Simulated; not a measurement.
## 4 guesses for AlC and where they end

All numbers below come from DFT PBE, scalar-relativistic, plane waves, PAW. Settings: cutoff 420 eV, Γ-centred meshes spaced at most about 0.3 Å⁻¹, and about 0.25 Å⁻¹ or finer for metals (2π included), Gaussian smearing. No spin polarisation in the final relaxations.

Each guess was relaxed in cell and atoms at zero pressure, within the symmetry of its start. All energies are static (0 K, no zero-point motion). Coordination counts C atoms around Al (those within 1.25 times the shortest such distance or 1.15 times the sum of covalent radii; the shortest distance is added where it is long for a bond).

| guess | made from | start group | V start (Å³/atom) | end group | V end (Å³/atom) | coordination at the end | gap on mesh (eV) | E over the lowest end (meV/atom) |
| --- | --- | --- | --- | --- | --- | --- | --- | --- |
| 1 | TbP type | Fm-3m | 14.2 | Fm-3m (rock salt) | 9.7 | Al 6 | 0 | 0 |
| 2 | GaAs type | F-43m | 15.1 | ? | ? | ? | ? | ? |
| 3 | TlHg type | Pm-3m | 12.3 | Pm-3m (caesium chloride) | 9.8 | Al 8 from 2.3 Å | 0 | 828 |
| 4 | FeSe type | P4/nmm | 14.1 | P4/nmm | 10.8 | Al 4 | 0 | 372 |

Guess 2 as it starts:

```
Al C
1.0
     0.00000    2.47398    2.47398
     2.47398    0.00000    2.47398
     2.47398    2.47398    0.00000
Al C
1 1
Direct
  0.00000 0.00000 0.00000
  0.25000 0.25000 0.25000
```

Question: Fill in the missing row: what does this guess relax into, and where does it rank?

Answer: It ends in the zinc blende type, space group F-43m (No. 216), with a = 4.657 Å, 12.6 Å³/atom and no gap. It lies 141 meV/atom over the lowest end, above guess 1 and below guess 4. Counting C atoms around Al, this end has Al 4 and the lowest (guess 1) has Al 6.

```yaml
crystal:
  lattice:
    - [0.00000, 2.32856, 2.32856]
    - [2.32856, 0.00000, 2.32856]
    - [2.32856, 2.32856, 0.00000]
  atoms:
    - { symbol: Al, position: [0.00000, 0.00000, 0.00000] }
    - { symbol: C, position: [0.25000, 0.25000, 0.25000] }
```

Energies over the elements count from the elements' standard structures at the same level, with no fitted energy shifts.

Question: Is the lowest end bound against the elements?

Answer: No: its formation energy is +0.49 eV/atom. The separate elements lie lower, so it is unstable against them.

In Fm-3m, F-43m, Pm-3m an odd number of electrons in the primitive cell allows no gap without spin; a larger cell or a magnetic state could open one. The reference form of C is held partly by dispersion forces, which this level lacks. Cells relaxed within their symmetry can be saddle points. A lower structure may well exist outside this small set. Some candidate types were left out of the draw beforehand, so a known form may be missing.

Cost: 4 of the runs behind this (PBE cell relaxation; inputs of 2 to 4 atoms) took 11 to 24 s of wall time each, on one thread of Arm Neoverse V2. Launch command: `dft run input.yaml --threads 1 --pin off --max-ram 2560MiB --backend cpu --events-out ev --progress --plain --runs-dir out`. The hosts were shared, and the program was a development build.
